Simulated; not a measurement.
Method: DFT PBE, scalar-relativistic, plane waves, PAW. Cutoff 420 eV, Γ-centred meshes of about 0.25 Å⁻¹ or finer for metals and 0.3 Å⁻¹ for insulators (2π included), Gaussian smearing. No spin polarisation.

All energies are static (0 K, no zero-point motion).

Two forms of K4TeBr2 were relaxed alike.

A.

```
K Te Br
1.0
     3.14154   -8.58124    0.00000
     3.14154    8.58124    0.00000
     0.00000    0.00000    5.92107
K Te Br
4 1 2
Direct
  0.87652 0.12348 0.50000
  0.12348 0.87652 0.50000
  0.60696 0.39304 0.00000
  0.39304 0.60696 0.00000
  0.00000 0.00000 0.00000
  0.67586 0.32414 0.50000
  0.32414 0.67586 0.50000
```

B.

```
K Te Br
1.0
     2.85201    1.64661   10.56398
    -2.85201    1.64661   10.56398
     0.00000   -3.29322   10.56398
K Te Br
4 1 2
Direct
  0.11463 0.11463 0.11463
  0.88537 0.88537 0.88537
  0.36962 0.36962 0.36962
  0.63038 0.63038 0.63038
  0.00000 0.00000 0.00000
  0.21946 0.21946 0.21946
  0.78055 0.78055 0.78055
```

**Question.** Which is lower in energy, and by how much?

**Answer.** They are level within the accuracy (2 meV/atom apart, with A the lower in these runs). A has space group Cmmm (No. 65), 45.6 Å³/atom and a gap of 2.08 eV on its mesh; B has space group R-3m (No. 166), 42.5 Å³/atom and a gap of 1.98 eV. Counting Br or Te atoms around K (for each partner element, those within 1.25 times its shortest distance or 1.15 times the sum of covalent radii, where it is the nearest in units of that sum or under 1.3; a plus sign parts groups by distance over the sum of covalent radii; a slash parts the counts of unlike sites), A has K 4/5 and B has K 5/3+3+1. Both come from trial cells of a structure search.

Spin–orbit coupling, which can matter for Te, is left out. Kohn–Sham gaps at this level usually fall short of measured ones. The missing spin–orbit coupling can work the other way here. With atoms moved at random, B ended within 5 meV/atom of its own energy, in a cell of lower symmetry. With atoms moved at random, A came back.

Wall-clock times, where recorded: PBE cell relaxation (2 runs, 7 atoms), 82 s to 2.4 min each on one thread; PBE phonon run, 11 min on 3 threads. They ran on Intel Xeon Platinum 8488C (Sapphire Rapids). Launch command of the longest: `dft run input.yaml --threads 3 --pin off --max-ram 7680MiB --backend cpu --events-out ev --progress --plain --runs-dir out`. This isn't a like-for-like benchmark. The hosts were shared with other jobs. The program was a development build.
